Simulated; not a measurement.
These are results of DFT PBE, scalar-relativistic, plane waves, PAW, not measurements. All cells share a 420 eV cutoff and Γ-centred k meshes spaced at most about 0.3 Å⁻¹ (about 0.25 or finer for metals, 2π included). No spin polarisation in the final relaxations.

All energies are static (0 K, no zero-point motion).

Compare these two cells of SnBi₂O, each relaxed at this level.

A.

```cif
data_structure
_symmetry_space_group_name_H-M 'R-3m:H'
_symmetry_Int_Tables_number 166
_cell_length_a 4.1036
_cell_length_b 4.1036
_cell_length_c 19.9661
_cell_angle_alpha 90.000
_cell_angle_beta 90.000
_cell_angle_gamma 120.000
_cell_volume 291.17
loop_
_atom_site_label
_atom_site_type_symbol
_atom_site_symmetry_multiplicity
_atom_site_Wyckoff_symbol
_atom_site_fract_x
_atom_site_fract_y
_atom_site_fract_z
_atom_site_occupancy
Sn1 Sn 3 b 0.66667 0.33333 0.83333 1
Bi1 Bi 6 c 0.33333 0.66667 0.93343 1
O1 O 3 a 0.00000 0.00000 0.00000 1
```

B.

```cif
data_structure
_symmetry_space_group_name_H-M 'P6_3/mmc'
_symmetry_Int_Tables_number 194
_cell_length_a 3.9596
_cell_length_b 3.9596
_cell_length_c 15.9083
_cell_angle_alpha 90.000
_cell_angle_beta 90.000
_cell_angle_gamma 120.000
_cell_volume 216.00
loop_
_atom_site_label
_atom_site_type_symbol
_atom_site_symmetry_multiplicity
_atom_site_Wyckoff_symbol
_atom_site_fract_x
_atom_site_fract_y
_atom_site_fract_z
_atom_site_occupancy
Sn1 Sn 2 b 0.00000 0.00000 0.25000 1
Bi1 Bi 4 f 0.33333 0.66667 0.06440 1
O1 O 2 d 0.33333 0.66667 0.75000 1
```

Task: Which is lower in energy, and by how much?

Result: B is lower, by 194 meV/atom. A has space group R-3m (No. 166), 24.3 Å³/atom and no gap on its mesh; B has space group P6_3/mmc (No. 194), 27.0 Å³/atom and no gap. Counting Bi or Sn atoms around O (for each partner element, those within 1.25 times its shortest distance or 1.15 times the sum of covalent radii, where it is the nearest in units of that sum or under 1.3; the shortest distance is added where it is long for a bond), A has O 6 from 2.7 Å and B has O 3. The lower one is the more open, so pressure narrows the difference. In A, Sn has 6 Bi at 3.10 Å; Bi is surrounded by 3 O at 2.72 Å, 3 Sn at 3.10 Å and 3 Bi at 3.56 Å; O is surrounded by 6 Bi at 2.72 Å. In B, Sn is surrounded by 3 O at 2.29 Å and 6 Bi at 3.73 Å; around Bi lie 3 Bi at 3.07 Å, 3 O at 3.73 Å, 3 Sn at 3.73 Å and 6 Bi at 3.96 Å; O has 3 Sn at 2.29 Å and 6 Bi at 3.73 Å. Both come from invented guesses.

Spin–orbit coupling, which can matter for Bi, is left out. Cells relaxed within their symmetry can be saddle points.

Run times: of two of the runs behind this (PBE cell relaxation; inputs of 4 to 8 atoms), the shorter needed 98 s of wall time and the longer 1.7 min, on one thread of Intel Xeon 6975P-C (Granite Rapids). Launch command: `dft run input.yaml --threads 1 --pin off --max-ram 2560MiB --backend cpu --events-out ev --progress --plain --runs-dir out`. The hosts were shared, so the times are rough. The program was a development build.
